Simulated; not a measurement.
# Calculated electric field gradients for Ag at a changed volume

The cell is an entry of the Crystallography Open Database (COD), relaxed with PBE at fixed cell and then changed (volume scaled by 0.98, ions relaxed).

```
Ag
1.0
     2.91033    0.00000    0.00000
    -1.45517    2.52042    0.00000
     0.00000    0.00000    4.75785
Ag
2
Direct
  0.33333 0.66667 0.25000
  0.66667 0.33333 0.75000
```

Atom numbers follow the list; atoms alike are taken as one site, whose name carries the number of the first.

All values are calculated (DFT, PBE, plane waves and PAW, scalar-relativistic, 420 eV cutoff, Γ-centred 18×18×10 k-points, Fermi–Dirac smearing 0.05 eV), not measured.

Conventions: |V_zz| ≥ |V_yy| ≥ |V_xx|, η = (V_xx − V_yy)/V_zz, C_Q = eQV_zz/h.

```csv
site,atoms (order as listed),first shell,"V_xx, V_yy, V_zz (10²¹ V/m²)",η,C_Q (MHz)
Ag,"1, 2",12 Ag at 2.91 Å,"-0.049, -0.049, 0.098",0.00,–
```

An axis of threefold or higher order runs through Ag, so V_zz lies along it and η is zero.

Ag has no stable isotope with a ground-state quadrupole moment in the table, so no C_Q is given.

The run finds no gap above 0.1 eV (a metal, or nearly one), so the gradients can move by 10 % or more with the k-mesh. Without spin–orbit coupling (the program notes it for Ag) the gradients can shift by some per cent, and by up to a factor of two, as the program warns.

The relaxation (1 step) took 8.4 s of wall time (7.2 s of CPU time) and 0.49 GiB at its peak, on 1 thread of Intel Xeon 6975P-C (Granite Rapids) (x86_64; 16 cores open to the job, memory cap 3.0 GiB, no GPU), a shared host with a load of 2.2 a core.
